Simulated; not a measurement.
SnS2, CdCl2 type was relaxed with 3 functionals in a PAW code, cell and atoms free, the symmetry of the start kept (meshes: PBE-D3(BJ) 8×8×8, r2SCAN+rVV10 8×8×8, PBE-D4 8×8×8). No spin polarisation and no zero-point or thermal motion; the cell was built from a prototype and may be hypothetical.

The r2SCAN+rVV10 result:
Space group R-3m:H (No. 166). a = 3.661 Å, b = 3.661 Å, c = 18.053 Å, α = 90.00°, β = 90.00°, γ = 120.00°
```tsv
atom	site	symmetry	x	y	z
Sn	3a	-3m	0.0000	0.0000	0.0000
S	6c	3m	0.3333	0.6667	0.9190
```

The symmetry is R-3m (No. 166, trigonal); a = 3.661 Å, c = 18.053 Å in the conventional setting, 23.29 Å³ an atom. Around Sn lie 6 S at 2.57 Å; around S lie 3 Sn at 2.57 Å.

Task: How does the cell change with PBE-D3(BJ)?

Result: a = 3.668 Å, c = 17.725 Å; the volume differs by -1.4 % from r2SCAN+rVV10's. Sn has 6 S at 2.58 Å; S has 3 Sn at 2.58 Å.

Task: How does the cell change with PBE-D4?

Result: a = 3.668 Å, c = 17.725 Å; the volume differs by -1.4 % from r2SCAN+rVV10's. Sn is surrounded by 6 S at 2.58 Å; S is surrounded by 3 Sn at 2.58 Å.

Wall time of the runs with 3 atoms in the input: PBE band structure, 3.5 s; PBE-D4 relaxation, 5.8 s; PBE-D3(BJ) relaxation, 9.6 s; r2SCAN+rVV10 relaxation, 53 s. They ran on 2 threads of Arm Neoverse V1. This isn't a like-for-like benchmark. The hosts were shared, so the times are rough. The program was a development build.
